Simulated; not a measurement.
## Structures of BeB$_{3}$: which is lowest?

Plane-wave DFT with scalar-relativistic PAW potentials, cutoff 420 eV, Γ-centred meshes chosen by cell and gap, Gaussian smearing with energies taken to zero width. Every cell was relaxed (cell and atoms) in a run of its own, within the symmetry of its start. Functional: PBE.

Relaxed structures (starts from databases or built by putting these elements on another compound's sites):
A. R-3c, 8 atoms in the computed cell, a = 6.322 Å, c = 4.642 Å; sites (symmetry × multiplicity) Be -3. × 6, B .2 × 18; start: built
B. Pm, 8 atoms in the computed cell, a = 4.728 Å, b = 3.089 Å, c = 5.290 Å, β = 99.0°; sites (symmetry × multiplicity) Be m × 1 + m × 1, B 1 × 2 + m × 1 + m × 1 + m × 1 + m × 1; start: built
C. P-1, 8 atoms in the computed cell, a = 3.268 Å, b = 3.391 Å, c = 5.368 Å, α = 86.7°, β = 80.2°, γ = 83.1°; sites (symmetry × multiplicity) Be 1 × 2, B 1 × 2 + 1 × 2 + 1 × 2; start: built

Rank them by energy. Could pressure change the order?

| structure | group | E − E(lowest) (meV/atom) | V (Å³/atom) | gap on mesh (eV) |
| --- | --- | --- | --- | --- |
| C | P-1 | 0.0 | 7.27 | 0.00 |
| B | Pm | 84 | 9.54 | 0.00 |
| A | R-3c | 485 | 6.69 | 0.00 |

C is lowest, 84 meV/atom under B. A is denser by 0.57 Å³/atom, so pressure favours it: ΔE/ΔV, with ΔE in eV and 1 eV/Å³ = 160.2 GPa, gives about 135 GPa for equal enthalpy if both cells were rigid; at such pressures compression changes ΔV much, so this is a scale only. Other structures may lie lower than all of these, and vibrations aren't counted.

Timing: 5 timed runs behind this (PBE cell relaxation; inputs of 4 to 8 atoms) took 17 s to 5.1 min of wall time each (median 49 s), on one thread of Arm Neoverse V1 or Arm Neoverse V2. Launch command: `dft run input.yaml --threads 1 --pin off --max-ram 2560MiB --backend cpu --events-out ev --progress --plain --runs-dir out`. The hosts were shared, so the times are rough. The program was a development build.
